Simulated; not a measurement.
# Transmission past a defect: (3,3) C nanotube, Ni in place of one C

What does the defect do to the conductance?

Method: DFT PBE, plane waves, PAW; relaxation of a wire's period, in the first sound run; inputs show where later runs differ.

**1. The starting structure**

The cell holds 12 atoms: 12 C. Cell: a = 10.868 Å, b = 10.806 Å, c = 2.460 Å, α = 90.0°, β = 90.0°, γ = 90.0°. Vacuum lies along a and b. The structure's axis is c.

Coordinates:

```cif
data_structure
_symmetry_space_group_name_H-M 'P 1'
_symmetry_Int_Tables_number 1
_cell_length_a 10.8680
_cell_length_b 10.8060
_cell_length_c 2.4595
_cell_angle_alpha 90.000
_cell_angle_beta 90.000
_cell_angle_gamma 90.000
_cell_volume 288.84
loop_
_atom_site_label
_atom_site_type_symbol
_atom_site_fract_x
_atom_site_fract_y
_atom_site_fract_z
_atom_site_occupancy
C1 C 0.64337 0.62100 0.00000 1
C2 C 0.68715 0.50001 0.00000 1
C3 C 0.31285 0.50001 0.50000 1
C4 C 0.35663 0.37902 0.50000 1
C5 C 0.46750 0.68538 0.50000 1
C6 C 0.59358 0.66302 0.50000 1
C7 C 0.59358 0.33700 0.50000 1
C8 C 0.67587 0.43563 0.50000 1
C9 C 0.32413 0.56439 0.00000 1
C10 C 0.40642 0.66302 0.00000 1
C11 C 0.40642 0.33700 0.00000 1
C12 C 0.53250 0.31464 0.00000 1
```

**2. Relaxation of atoms and period**

Band widths follow the bond lengths, so the wire is relaxed first. The atoms and the third cell vector are free; the box across stays fixed as vacuum. A Fermi-Dirac smearing is set since the result may be a metal. The pressure printed is a third of the stress's trace over the whole box, vacuum included; only the stress along the axis is relaxed.

Input file input.yaml:

```yaml
crystal:
  lattice:
    - [10.868, 0.0, 0.0]
    - [0.0, 10.806, 0.0]
    - [0.0, 0.0, 2.4595121467]
  atoms:
    - { symbol: C, position: [0.643369038, 0.621000301, 0.0] }
    - { symbol: C, position: [0.687154982, 0.500009175, 0.0] }
    - { symbol: C, position: [0.31284505, 0.500009175, 0.5] }
    - { symbol: C, position: [0.356630994, 0.379018048, 0.5] }
    - { symbol: C, position: [0.467500897, 0.685378334, 0.5] }
    - { symbol: C, position: [0.593577499, 0.663020078, 0.5] }
    - { symbol: C, position: [0.593577499, 0.336998271, 0.5] }
    - { symbol: C, position: [0.675868157, 0.435631141, 0.5] }
    - { symbol: C, position: [0.324131875, 0.564387208, 0.0] }
    - { symbol: C, position: [0.406422533, 0.663020078, 0.0] }
    - { symbol: C, position: [0.406422533, 0.336998271, 0.0] }
    - { symbol: C, position: [0.532499135, 0.314640015, 0.0] }
kpoints:
  mp_grid: { grid: [1, 1, 33] }
scf:
  occupations: { method: fermi_dirac, width: 0.05 }
hamiltonian:
  xc: pbe
relax:
  cell: { fix: [a, b, alpha, beta, gamma] }
  max_steps: 60
```

Run with:

```bash
$ dft run input.yaml --threads 4 --pin off --max-ram 16384MiB --backend cpu --events-out ev --progress --plain --runs-dir out
```

Numbers of over 12 decimals in the logs are rounded to 6 here.

What it wrote:

```text
Engine: dft, aarch64-unknown-linux-gnu
Pseudopotentials: kind: paw
Pseudopotential: C, paw, valence charge 4, recommended cutoff 420 eV (normal), C.paw
Functional definition: PBE
  parameter kappa = 0.804
  parameter beta = 0.066725
  exchange = pbe_x(kappa = kappa, mu = beta*pi^2/3)
  correlation = pbe_c(beta = beta)
Crystal: 12 atoms, lattice volume = 288.844 Å³
Basis set: ecut = 420 eV, 5637 PW (Γ), exchange–correlation on 150×150×36 points (8 copies of the dense FFT grid, shifted against one another)
Bands: 36, of which v1, the nominal top of the filled ones, is band 24 counted from 1 (23 counted from 0)
Symmetry: 4 space group operations
Space group: P21/m (ITA 11), of the structure as read, at distance tolerance 6.6e-5 Å
k-points: 17 of 33
Non-local potential: C, projectors of the file, l = 0: 2, l = 1: 2, l = 2: 1
PAW form: soft (Blöchl's): semilocal exchange-correlation on the pseudo side does not see the compensation charge
PAW one-centre angular grid: C, 110 points (default); XC on 64 Gauss nodes
Initial density: superposition of atomic densities (neutral atoms: chi_scale 0, normalization atom), corrected by the library's trained network
Initial wavefunctions: pseudopotential atomic-orbital guess
Functional: x = pbe(κ = 0.804, μ = 0.219515), c = pbe(β = 0.066725)
SCF iter   1: F=—  HF=-3005.117224 eV  |F-HF|=—  |Δ(HF+E_count)|=         —  Δρ=6.24e-3  dr2=6.55e-2  ethr=1.77e-3  ⟨swp⟩=12.7  Hψ=4230  notcnv=0  defer=43
preconditioner: auto → LDOS  [insulator: Δε(μ)=0.149 eV  Ē_g=14.057 eV  σ=0.050 eV  W_gap=0.63  n_scr=36 (ndim 8)  ℏωp=15.1 eV  f_vac=0.617  D(μ)=0.79/eV (n_scr^D=4)  ε∞_Penn≈2.2  β→1.0]
SCF iter   2: F=—  HF=-3005.124068 eV  |F-HF|=—  |Δ(HF+E_count)|=   6.84e-3  Δρ=1.54e-3  dr2=8.16e-3  ethr=1.36e-4  ⟨swp⟩=3.6  Hψ=1383  notcnv=0  defer=69
SCF iter   3: F=—  HF=-3005.121274 eV  |F-HF|=—  |Δ(HF+E_count)|=   2.79e-3  Δρ=3.77e-4  dr2=1.15e-3  ethr=1.70e-5  ⟨swp⟩=2.0  Hψ=1036  notcnv=0  defer=69
SCF iter   4: F=—  HF=-3005.121024 eV  |F-HF|=—  |Δ(HF+E_count)|=   2.50e-4  Δρ=1.25e-4  dr2=1.21e-4  ethr=2.39e-6  ⟨swp⟩=2.0  Hψ=918  notcnv=0  defer=69
SCF iter   5: F=—  HF=-3005.120993 eV  |F-HF|=—  |Δ(HF+E_count)|=   3.18e-5  Δρ=2.85e-5  dr2=4.76e-6  ethr=2.53e-7  ⟨swp⟩=2.1  Hψ=887  notcnv=0  defer=69
SCF iter   6: F=—  HF=-3005.120788 eV  |F-HF|=—  |Δ(HF+E_count)|=   2.04e-4  Δρ=8.36e-6  dr2=5.82e-7  ethr=9.91e-9  ⟨swp⟩=2.1  Hψ=984  notcnv=0  defer=69
SCF iter   7: F=-3005.120788 eV  HF=-3005.120788 eV  |F-HF|=1.06e-8  |Δ(HF+E_count)|=   9.09e-8  Δρ=1.69e-6  dr2=1.69e-8  ethr=2.08e-10  ⟨swp⟩=5.0  Hψ=2186  notcnv=0
SCF 1 converged in 7 iterations: F = -3005.120788 eV  dr2 = 1.69e-8
  greatest PAW one-centre occupation: 0.679 electrons in one spin orbital (limit 2), on the C atom at site 3 (counted from 0), in its partial waves of l = 0
relax step   1: F+E_penalty+E_count = -3005.12078838 eV  Δ(F+E_penalty+E_count) = +0.000e0 eV  max|allowed force component| = 1.030e0 eV/Å  Δτ_max = 0.0000 Å  P = +5.740 GPa  Ω = 288.844 Å³  fix = [a, b, alpha, beta, gamma]  reactions: a +6.817, b +6.801 GPa; gamma -0.012 GPa/rad  (7 SCF iters, dr2 threshold 1.00e-7 eV, accepted)
Crystal: 12 atoms, lattice volume = 288.884 Å³
Initial density: handed on by an earlier stage of this run
Initial wavefunctions: those handed on with the density
iter 1 solved again at ethr=7.46e-4 eV; its pass at ethr=3.10e-3 eV (dr2=3.58e-1 eV) is discarded
SCF iter   1: F=—  HF=-3005.594216 eV  |F-HF|=—  |Δ(HF+E_count)|=         —  Δρ=1.14e-2  dr2=3.44e-1  ethr=7.46e-4  ⟨swp⟩=2.5  Hψ=2835  notcnv=0
preconditioner: auto → LDOS  [insulator: Δε(μ)=0.160 eV  Ē_g=13.712 eV  σ=0.050 eV  W_gap=0.66  n_scr=36 (ndim 8)  ℏωp=15.1 eV  f_vac=0.599  D(μ)=0.72/eV (n_scr^D=4)  ε∞_Penn≈2.2  β→1.0]
SCF iter   2: F=—  HF=-3005.638402 eV  |F-HF|=—  |Δ(HF+E_count)|=   4.42e-2  Δρ=7.25e-3  dr2=4.67e-1  ethr=7.16e-4  ⟨swp⟩=4.9  Hψ=2032  notcnv=0  defer=19
SCF iter   3: F=—  HF=-3005.496554 eV  |F-HF|=—  |Δ(HF+E_count)|=   1.42e-1  Δρ=9.32e-4  dr2=1.46e-3  ethr=7.16e-4  ⟨swp⟩=3.3  Hψ=1145  notcnv=0  defer=27
SCF iter   4: F=—  HF=-3005.495989 eV  |F-HF|=—  |Δ(HF+E_count)|=   5.65e-4  Δρ=1.09e-4  dr2=2.87e-5  ethr=3.04e-6  ⟨swp⟩=2.3  Hψ=1208  notcnv=0  defer=42
SCF iter   5: F=—  HF=-3005.495899 eV  |F-HF|=—  |Δ(HF+E_count)|=   9.04e-5  Δρ=1.75e-5  dr2=9.06e-7  ethr=2.50e-9  ⟨swp⟩=3.9  Hψ=2647  notcnv=0
SCF iter   6: F=-3005.495899 eV  HF=-3005.495899 eV  |F-HF|=3.54e-7  |Δ(HF+E_count)|=   1.10e-7  Δρ=1.11e-5  dr2=4.45e-7  ethr=1.89e-9  ⟨swp⟩=2.9  Hψ=2192  notcnv=0
SCF 2 converged in 6 iterations: F = -3005.495899 eV  dr2 = 4.45e-7
  greatest PAW one-centre occupation: 0.670 electrons in one spin orbital (limit 2), on the C atom at site 10 (counted from 0), in its partial waves of l = 0
relax step   2: F+E_penalty+E_count = -3005.49589860 eV  Δ(F+E_penalty+E_count) = -3.751e-1 eV  max|allowed force component| = 4.769e-1 eV/Å  Δτ_max = 0.0505 Å  P = +1.840 GPa  Ω = 288.884 Å³  energy of the carried Pulay correction = -5.018e-5 eV  fix = [a, b, alpha, beta, gamma]  reactions: a +2.075, b +2.053 GPa; gamma -0.011 GPa/rad  (6 SCF iters, dr2 threshold 1.20e-6 eV, accepted)
Crystal: 12 atoms, lattice volume = 289.574 Å³
Basis set: ecut = 420 eV, 5661 PW (Γ), exchange–correlation on 150×150×36 points (8 copies of the dense FFT grid, shifted against one another)
iter 1 solved again at ethr=1.21e-4 eV; its pass at ethr=3.10e-3 eV (dr2=5.79e-2 eV) is discarded
SCF iter   1: F=—  HF=-3005.556725 eV  |F-HF|=—  |Δ(HF+E_count)|=         —  Δρ=4.53e-3  dr2=5.66e-2  ethr=1.21e-4  ⟨swp⟩=2.6  Hψ=2535  notcnv=0
preconditioner: auto → Resta (q_TF=auto, 2.022 Å⁻¹)  ε∞=2.2  [insulator: Δε(μ)=0.289 eV  Ē_g=13.672 eV  σ=0.050 eV  W_gap=0.89  n_scr=36 (ndim 8)  ℏωp=15.1 eV  f_vac=0.596  D(μ)=0.37/eV (n_scr^D=0)  ε∞_Penn≈2.2  vacuum switching on, ρ_ref=1.4e-2 e/Å³]
SCF iter   2: F=—  HF=-3005.540770 eV  |F-HF|=—  |Δ(HF+E_count)|=   1.60e-2  Δρ=1.64e-3  dr2=3.74e-3  ethr=1.18e-4  ⟨swp⟩=2.1  Hψ=1053  notcnv=0
SCF iter   3: F=—  HF=-3005.540027 eV  |F-HF|=—  |Δ(HF+E_count)|=   7.44e-4  Δρ=5.27e-4  dr2=4.63e-4  ethr=7.80e-6  ⟨swp⟩=2.5  Hψ=1035  notcnv=0
SCF iter   4: F=—  HF=-3005.539907 eV  |F-HF|=—  |Δ(HF+E_count)|=   1.20e-4  Δρ=8.28e-5  dr2=4.43e-5  ethr=9.64e-7  ⟨swp⟩=2.4  Hψ=896  notcnv=0
SCF iter   5: F=—  HF=-3005.539901 eV  |F-HF|=—  |Δ(HF+E_count)|=   5.34e-6  Δρ=3.44e-5  dr2=4.41e-6  ethr=9.22e-8  ⟨swp⟩=2.2  Hψ=930  notcnv=0
SCF iter   6: F=-3005.539904 eV  HF=-3005.539903 eV  |F-HF|=1.26e-7  |Δ(HF+E_count)|=   2.05e-6  Δρ=9.96e-6  dr2=2.31e-7  ethr=2.50e-9  ⟨swp⟩=4.6  Hψ=1983  notcnv=0
SCF 3 converged in 6 iterations: F = -3005.539904 eV  dr2 = 2.31e-7
  greatest PAW one-centre occupation: 0.667 electrons in one spin orbital (limit 2), on the C atom at site 2 (counted from 0), in its partial waves of l = 0
relax step   3: F+E_penalty+E_count = -3005.53990361 eV  Δ(F+E_penalty+E_count) = -4.401e-2 eV  max|allowed force component| = 1.823e-1 eV/Å  Δτ_max = 0.0194 Å  P = +0.138 GPa  Ω = 289.574 Å³  energy of the carried Pulay correction = -9.094e-4 eV  fix = [a, b, alpha, beta, gamma]  reactions: a +0.195, b +0.171 GPa; gamma -0.008 GPa/rad  (6 SCF iters, dr2 threshold 1.20e-6 eV, accepted)
[...]
relax step   4: F+E_penalty+E_count = -3005.54198311 eV  Δ(F+E_penalty+E_count) = -2.080e-3 eV  max|allowed force component| = 8.870e-3 eV/Å  Δτ_max = 0.0027 Å  P = -0.038 GPa  Ω = 289.737 Å³  energy of the carried Pulay correction = -1.113e-3 eV  fix = [a, b, alpha, beta, gamma]  reactions: a -0.004, b -0.029 GPa; gamma -0.009 GPa/rad  (4 SCF iters, dr2 threshold 1.20e-6 eV, accepted)
[...]
relax step   5: F+E_penalty+E_count = -3005.54209383 eV  Δ(F+E_penalty+E_count) = -1.107e-4 eV  max|allowed force component| = 1.111e-3 eV/Å  Δτ_max = 0.0004 Å  P = -0.009 GPa  Ω = 289.663 Å³  energy of the carried Pulay correction = -1.020e-3 eV  fix = [a, b, alpha, beta, gamma]  reactions: a -0.012, b -0.034 GPa; gamma -0.010 GPa/rad  (5 SCF iters, dr2 threshold 1.61e-8 eV, accepted)
Initial wavefunctions: pseudopotential atomic-orbital guess (no wavefunctions were taken with the density)
iter 1 solved again at ethr=7.29e-7 eV; its pass at ethr=3.10e-3 eV (dr2=3.50e-4 eV) is discarded
SCF iter   1: F=—  HF=-3005.543204 eV  |F-HF|=—  |Δ(HF+E_count)|=         —  Δρ=1.43e-5  dr2=8.47e-8  ethr=7.29e-7  ⟨swp⟩=6.2  Hψ=5738  notcnv=0  defer=2
eigensolver tolerance schedule: the retry pair's looser diagonalisation over-reported the residual by 4131.57 of it (diagonalisation noise at 34.85 of the residual, at the tolerance the schedule requests for it); recorded, not acted on — ethr = c·dr2/N_el stays at c = 1.0e-1
preconditioner: auto → Resta (q_TF=auto, 2.022 Å⁻¹)  ε∞=2.2  [insulator: Δε(μ)=0.295 eV  Ē_g=13.726 eV  σ=0.050 eV  W_gap=0.90  n_scr=36 (ndim 8)  ℏωp=15.1 eV  f_vac=0.596  D(μ)=0.34/eV (n_scr^D=0)  ε∞_Penn≈2.2  vacuum switching on, ρ_ref=1.4e-2 e/Å³]
SCF iter   2: F=—  HF=-3005.543135 eV  |F-HF|=—  |Δ(HF+E_count)|=   6.90e-5  Δρ=7.21e-6  dr2=2.06e-8  ethr=1.76e-10  ⟨swp⟩=3.5  Hψ=1444  notcnv=0  defer=1
SCF iter   3: F=—  HF=-3005.543138 eV  |F-HF|=—  |Δ(HF+E_count)|=   3.46e-6  Δρ=2.60e-6  dr2=8.49e-9  ethr=4.30e-11  ⟨swp⟩=3.5  Hψ=1189  notcnv=0  defer=1
SCF iter   4: F=—  HF=-3005.543138 eV  |F-HF|=—  |Δ(HF+E_count)|=   3.95e-7  Δρ=4.27e-7  dr2=5.57e-10  ethr=1.77e-11  ⟨swp⟩=2.4  Hψ=956  notcnv=0  defer=1
SCF iter   5: F=-3005.543138 eV  HF=-3005.543138 eV  |F-HF|=7.87e-11  |Δ(HF+E_count)|=   2.11e-9  Δρ=1.34e-7  dr2=2.99e-11  ethr=1.00e-12  ⟨swp⟩=5.0  Hψ=2178  notcnv=0
SCF 6 converged in 5 iterations: F = -3005.543138 eV  dr2 = 2.99e-11
relax step   6: F+E_penalty+E_count = -3005.54313849 eV  Δ(F+E_penalty+E_count) = -1.045e-3 eV  max|allowed force component| = 1.078e-3 eV/Å  Δτ_max = 0.0000 Å  P = -0.000 GPa  Ω = 289.663 Å³  fix = [a, b, alpha, beta, gamma]  reactions: a +0.002, b -0.023 GPa; gamma -0.008 GPa/rad  stress off target by 2.08e-2 GPa on what of the cell is left free  SCF on the basis re-selected at this cell (its energy is not comparable with the rows above)  (5 SCF iters)
basis re-selected at this cell: Δ(F+E_penalty+E_count) = -1.045e-3 eV, ΔP = +0.008 GPa vs the last step (what re-selecting the basis moved, of the pressure what is left beyond the Pulay correction that the steps carried, after the strain that the cell walked since its last selection, with what the two solves' SCF thresholds leave and, on support functions, any second-order correction that the steps lacked; it is no m [...]
SCF converged after 5 iterations
Free energy (F): -3005.543138 eV
Harris-Foulkes:  -3005.543138 eV  (|F-HF|=7.87e-11)
Internal energy: -3005.539400 eV  (E = F + TS)
E sigma→0 (E₀):  -3005.541269 eV
Entropy (-TS):   -0.003739 eV (-0.312 meV/atom)
Fermi energy:    -0.001003 eV
--- Per-component energies (eV) ---
  E_band       = -450.309516
  E_kinetic    = 1085.987896
  E_local      = -9903.666085  (includes V_loc(G=0)·N_el)
  E_nonlocal   = 326.383751
  E_hartree    = 4415.622352
  E_xc         = -573.292101
  E_vxc        = -709.631115  (∫ρ·V_xc dr)
  E_paw        = -1191.314148  (= ΣΔE_a)
  E_vpaw       = -80.628690  (= ΣTr[D̂ρ^β])
  E_aug_tail   = 0.000090  (compensation charges beyond the density's cutoff)
  E_ewald      = 2834.738846
  E_smearing   = -0.003739  (= −TS)
  E_closure    = 0.000000  (closes the sum)
  Σ components = -3005.543138   (vs F -3005.543138, Δ=0.00e0)
--- Forces (eV/Å), atoms counted from 1 ---
  atom   1  C     -0.00005142    -0.00046852    -0.00000000
  atom   2  C     -0.00048549     0.00080167    -0.00000000
  atom   3  C      0.00048549    -0.00080167     0.00000000
  atom   4  C      0.00005142     0.00046852     0.00000000
  atom   5  C      0.00070416    -0.00073346     0.00000000
  atom   6  C     -0.00054152     0.00026294    -0.00000000
  atom   7  C      0.00053418     0.00006101    -0.00000000
  atom   8  C     -0.00107778    -0.00043146     0.00000000
  atom   9  C      0.00107778     0.00043146    -0.00000000
  atom  10  C     -0.00053418    -0.00006101     0.00000000
  atom  11  C      0.00054152    -0.00026294     0.00000000
  atom  12  C     -0.00070416     0.00073346    -0.00000000
  max |Σ_I F_I| component: 3.25e-19 eV/Å
--- Stress (GPa, compression-positive) ---
        0.001870       0.007873      -0.000000
        0.007872      -0.022783       0.000000
       -0.000000       0.000000       0.020776
  P = ⅓ Tr σ = -0.0000 GPa (-0.000 kbar)
--- Relaxed structure (5 steps of the walk, 5 accepted, 1 SCFs on fresh bases) ---
  F+E_penalty+E_count = -3005.54313849 eV   max|allowed force component| = 1.078e-3 eV/Å   (the final SCF, on the basis selected at the relaxed cell)
  cell:  # Å, volume = 289.6627 Å³
    - [10.868, 0, 0.0]
    - [0, 10.806, 0.0]
    - [0.0, 0.0, 2.466482]
  atoms:
    - { symbol: C, position: [0.648270, 0.625321, 0.0] }
    - { symbol: C, position: [0.693514, 0.500081, 0.0] }
    - { symbol: C, position: [0.306486, 0.499919, 0.500000] }
    - { symbol: C, position: [0.351730, 0.374679, 0.500000] }
    - { symbol: C, position: [0.466301, 0.691757, 0.500000] }
    - { symbol: C, position: [0.596809, 0.668744, 0.500000] }
    - { symbol: C, position: [0.596794, 0.331411, 0.500000] }
    - { symbol: C, position: [0.681871, 0.433552, 0.500000] }
    - { symbol: C, position: [0.318129, 0.566448, 0.0] }
    - { symbol: C, position: [0.403206, 0.668589, 0.0] }
    - { symbol: C, position: [0.403191, 0.331256, 0.0] }
    - { symbol: C, position: [0.533699, 0.308243, 0.0] }
```

Run time: 13 s. Hardware: 4 threads of Arm Neoverse V2, shared host; peak memory 0.66 GiB.

Step by step:

```
step  energy less that of the first step (eV)  largest force component (eV/Å)  pressure (GPa)  volume (Å³)
   1                                   0.0000                          1.0299            5.74       288.84
   2                                  -0.3751                          0.4769            1.84       288.88
   3                                  -0.4191                          0.1823            0.14       289.57
   4                                  -0.4212                          0.0089           -0.04       289.74
   5                                  -0.4213                          0.0011           -0.01       289.66
  6*                                  -0.4223                          0.0011            0.00       289.66
```

Relaxation steps marked * repeat the geometry before them on a plane-wave basis chosen anew for their cell, so energy and pressure can jump there.

The run keeps the 4 symmetry operations that it works with, so distortions that break them were not tested.

```
cell as run  before  after  change
      c (Å)   2.460  2.466  +0.3 %
```

The atoms that moved most (Å, along periodic axes as changes of fractional coordinates times the final cell, across vacuum about the mean position):

```
atom      dx      dy     dz  length
  C6   0.035   0.062  0.000   0.071
 C11  -0.035  -0.062  0.000   0.071
  C1   0.053   0.047  0.000   0.071
  C4  -0.053  -0.047  0.000   0.071
  C5  -0.013   0.069  0.000   0.070
 C12   0.013  -0.069  0.000   0.070
 C10  -0.035   0.060  0.000   0.070
  C7   0.035  -0.060  0.000   0.070
```

Numbers from this step:

```yaml
energy_at_zero_smearing: -3005.5413 eV
cell_length_along_the_wire: 2.466 Å
```

The cell's length comes to 2.466 Å with spin left out.

[end of part 1 of 4]

[Logs are printed without paths, hosts, clocks, repeated set-up lines and the standing remarks that a program may print on its own settings, such as how far it seeks lower states.]

[Hosts, paths, dates, database ids (printed as entryN), source tags and the programs' standing remarks are cut or masked in the printed files.]
